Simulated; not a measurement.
**What a trial cell of YbAg relaxes into**

Level of theory: DFT PBE, scalar-relativistic, plane waves, PAW. Cutoff 420 eV, Gaussian smearing, Γ-centred meshes. Cell and atoms relax first on a coarse mesh, the cell is then made exact in the group found at 0.06 to 0.08 Å, and last on a converged mesh; the steps can't lower the symmetry of their start. No spin polarisation.

Recipe of this trial structure of YbAg: species swapped into a database cell of CaMg (P4/mmm, No. 123), with Yb on the Ca sites and Ag on the Mg sites. Its size is a rough estimate.

```cif
data_structure
_symmetry_space_group_name_H-M 'P4/mmm'
_symmetry_Int_Tables_number 123
_cell_length_a 3.9369
_cell_length_b 3.9369
_cell_length_c 3.7749
_cell_angle_alpha 90.000
_cell_angle_beta 90.000
_cell_angle_gamma 90.000
_cell_volume 58.51
loop_
_atom_site_label
_atom_site_type_symbol
_atom_site_symmetry_multiplicity
_atom_site_Wyckoff_symbol
_atom_site_fract_x
_atom_site_fract_y
_atom_site_fract_z
_atom_site_occupancy
Yb1 Yb 1 b 0.00000 0.00000 0.50000 1
Ag1 Ag 1 c 0.50000 0.50000 0.00000 1
```

The zero of energy is the elements' standard structures at the same level; no fitted shifts are applied.

Task: Which structure results?

Result: The symmetry goes from P4/mmm (No. 123) to Pm-3m (No. 221). The end has the caesium chloride type. The volume per atom shrinks by 15.8 %, from 29.3 to 24.6 Å³. The shortest distance goes from 3.36 Å (Yb–Ag) to 3.17 Å (Yb–Ag). The end is written in a standard setting, so origin, axes and order of atoms can differ from the start's. Conventional cell: a = 3.666 Å. Around Yb lie 8 Ag at 3.17 Å and 6 Yb at 3.67 Å; Ag has 8 Yb at 3.17 Å and 6 Ag at 3.67 Å.

```
Yb Ag
1.0
     3.66598    0.00000    0.00000
     0.00000    3.66598    0.00000
     0.00000    0.00000    3.66598
Yb Ag
1 1
Direct
  0.00000 0.00000 0.00000
  0.50000 0.50000 0.50000
```

Task: Give its energy and gap.

Result: The energy over the elements is −0.33 eV/atom and the gap on the 12×12×12 mesh of the 2-atom cell is 0 eV (a metal).

It lies below the elements, which doesn't yet make it stable against other compounds or structures.

The last run used Gaussian smearing of 0.10 eV. The 4f shell of Yb is treated without a Hubbard U. Trial moments died out on the coarse mesh, so the last step has no spin; another magnetic start might hold. A structure relaxed within its symmetry needn't be a true minimum.

Wall-clock times with 2 atoms in the input, where recorded: PBE single point, 14 s; PBE cell relaxation (2 runs), 20 to 39 s each. They ran on one thread of Arm Neoverse N1. Launch command: `dft run input.yaml --threads 1 --pin off --max-ram 2560MiB --backend cpu --events-out ev --progress --plain --runs-dir out`. The times give a sense of scale, and aren't a controlled comparison. The hosts were shared, so the times are rough. The program was a development build.
